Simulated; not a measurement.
All numbers below come from DFT PBE, scalar-relativistic, plane waves, PAW. All cells share a 420 eV cutoff and Γ-centred k meshes spaced at most about 0.3 Å⁻¹ (about 0.25 or finer for metals, 2π included). No spin polarisation in the final relaxations.

These are static total energies at zero pressure.

Two relaxed structures of Zn3SO2:

A.

```xyz
6
Lattice="-1.6939 1.6939 6.5697 1.6939 -1.6939 6.5697 1.6939 1.6939 -6.5697" Properties=species:S:1:pos:R:3 pbc="T T T"
Zn    0.0000    0.0000    0.0000
Zn    0.0000    0.0000    8.9347
Zn    0.0000    0.0000    4.2046
S     0.0000    0.0000    6.5697
O     0.0000    0.0000    2.2457
O     0.0000    0.0000   10.8937
```

B.

```xyz
6
Lattice="3.4603 0.0000 0.0000 -1.7301 2.9967 0.0000 0.0000 0.0000 8.5113" Properties=species:S:1:pos:R:3 pbc="T T T"
Zn    0.0000    0.0000    6.1262
Zn    0.0000    1.9978    3.5496
Zn    1.7301    0.9989    0.9997
S     0.0000    0.0000    8.4627
O     0.0000    1.9978    5.5423
O     1.7301    0.9989    2.9811
```

Question: Which would you expect to be lower, and how large is the difference?

Answer: B is lower, by 225 meV/atom. A has S and O ordered on rock salt sites, space group I4/mmm (No. 139), 12.6 Å³/atom and a gap of 0.78 eV on its mesh; B has S and O ordered on zinc blende sites, space group P3m1 (No. 156), 14.7 Å³/atom and no gap. Counting O or S atoms around Zn (for each partner element, those within 1.25 times its shortest distance or 1.15 times the sum of covalent radii, where it is the nearest in units of that sum or under 1.3; a plus sign parts groups by distance over the sum of covalent radii; a slash parts the counts of unlike sites), A has Zn 2+4/4+2 and B has Zn 4. The lower one is the more open, so pressure narrows the difference. In A, around Zn on a site of symmetry 4/mmm lie 2 O at 2.25 Å and 4 S at 2.40 Å; S has 6 Zn at 2.37–2.40 Å; around O lie 1 Zn at 1.96 Å, 1 Zn at 2.25 Å and 4 Zn at 2.40 Å; 1 more site not described. In B, Zn on its first site has 3 O at 2.08 Å and 1 S at 2.34 Å; around S lie 4 Zn at 2.26–2.34 Å; O on its first site has 4 Zn at 1.99–2.08 Å; 3 more sites not described. Both come from invented guesses.

Kohn–Sham gaps at this level usually fall short of measured ones. The zero gap of P3m1 may come from the functional, which often closes small gaps. With atoms moved at random, P3m1 came back. Other cells relaxed within their symmetry can be saddle points.

Of two of the runs behind this (PBE cell relaxation; inputs of 6 atoms), the shorter took 3.2 min of wall time and the longer 4.1 min, on one thread of AMD EPYC (Zen 3). Launch command: `dft run input.yaml --threads 1 --pin off --max-ram 2560MiB --backend cpu --events-out ev --progress --plain --runs-dir out`. The hosts were shared, so the times are rough. The program was a development build.
